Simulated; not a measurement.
**perovskite-structured BaThO₃**

The computed numbers are results of r²SCAN, scalar-relativistic (no spin polarisation) in a plane-wave PAW code at 500 eV, Γ-centred 6×6×6 mesh, 0.05 eV Gaussian smearing; PAW files: the program's generated set soft_2.

```xyz
5
Lattice="4.5744 0.0000 0.0000 0.0000 4.5744 0.0000 0.0000 0.0000 4.5744" Properties=species:S:1:pos:R:3 pbc="T T T"
Ba    0.0000    0.0000    0.0000
Th    2.2872    2.2872    2.2872
O     0.0000    2.2872    2.2872
O     2.2872    2.2872    0.0000
O     2.2872    0.0000    2.2872
```

The compound is reported in the structure type of the start. The ideal cubic cell shuts out tilts of the octahedra, which such structures often take.

The cell above was scaled in volume, its shape and atoms being fixed by the lattice's symmetry. Energies are counted from the cell above.

The cell is relaxed to zero pressure at this level.

```tsv
V (Å³/atom)	ΔE (meV/atom)	P (GPa)	gap on the mesh (eV)
18.38	12.2	5.3	3.50
18.76	2.9	2.5	3.60
19.14	0.0	0.0	3.69
19.53	2.8	-2.3	3.77
19.91	10.7	-4.3	3.83
20.48	31.2	-7.0	3.81
```

Problem. What do the points give for the equilibrium volume, the bulk modulus and its pressure derivative (third-order Birch–Murnaghan)?

Solution. V0 = 19.14 Å³/atom, B0 = 119 GPa, B0′ = 4.1.

B0·V0 = 119.4 GPa × 19.14 Å³ = 14.27 eV/atom sets the scale: near the minimum ΔE ≈ ½ B0 V0 x², with x = V/V0 − 1, and a pressure of 1.2 GPa squeezes the volume by about 1 %. At the ends of the curve: x = −4.0 % predicts 11.4 meV/atom and the run gives 12.2; x = +7.0 % predicts 35.0 meV/atom and the run gives 31.2. Compression costs more and expansion less than the parabola says, since the crystal stiffens as it shrinks; B0′ measures that.

Kohn–Sham gaps of semilocal functionals lie under measured ones, often by a third or more. Spin–orbit coupling, which matters for such heavy elements, is left out.

Cost: 6 of the runs behind this (r2SCAN single point; inputs of 5 atoms) needed 13 to 35 s of wall time each (median 15 s), on 8 threads (processor not recorded). The program was a development build.
